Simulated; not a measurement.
Computed with DFT PBE, scalar-relativistic, plane waves, PAW. All cells share a 420 eV cutoff and Γ-centred k meshes spaced at most about 0.3 Å⁻¹ (about 0.25 or finer for metals, 2π included). No spin polarisation in the final relaxations.

All energies are static (0 K, no zero-point motion).

Two forms of Al₂BN were relaxed alike.

1. Space group R-3m (No. 166), trigonal, a = 4.637 Å, c = 7.724 Å. Al is surrounded by 1 N at 1.83 Å and 1 B at 2.03 Å; B is surrounded by 2 Al at 2.03 Å; around N lie 2 Al at 1.83 Å.

2. Space group P6/mmm (No. 191), hexagonal, a = 5.230 Å, c = 2.657 Å. Al has 2 Al at 2.66 Å, 3 N at 3.02 Å, 3 Al at 3.02 Å and 6 B at 3.30 Å; B has 2 N at 1.33 Å, 2 B at 2.66 Å and 12 Al at 3.30 Å; around N lie 2 B at 1.33 Å, 2 N at 2.66 Å and 6 Al at 3.02 Å.

Question: Which would you expect to be lower, and how large is the difference?

Answer: Cell 2 is lower, by 0.43 eV/atom. Cell 1 has space group R-3m (No. 166), 12.0 Å³/atom and no gap on its mesh; cell 2 has space group P6/mmm (No. 191), 15.7 Å³/atom and no gap. Counting B or N atoms around Al (for each partner element, those within 1.25 times its shortest distance or 1.15 times the sum of covalent radii, where it is the nearest in units of that sum or under 1.3; the shortest distance is added where it exceeds 1.18 times the sum of covalent radii), cell 1 has Al 2 and cell 2 has Al 3 from 3.0 Å. The lower one is the more open, so pressure narrows the difference. Even the lower one lies +0.28 eV/atom against the reference forms of the elements (uncorrected), so neither is stable at this level. Both come from invented guesses. A third cell relaxed alike, in P4/mmm, lies 283 meV/atom below the lower of the two.

Cells relaxed within their symmetry can be saddle points.

Cost: 3 of the runs behind this (PBE cell relaxation; inputs of 4 atoms) needed 38 to 65 s of wall time each, on one thread of Arm Neoverse V1. Launch command: `dft run input.yaml --threads 1 --pin off --max-ram 2560MiB --backend cpu --events-out ev --progress --plain --runs-dir out`. The hosts were shared, so the times are rough. The program was a development build.
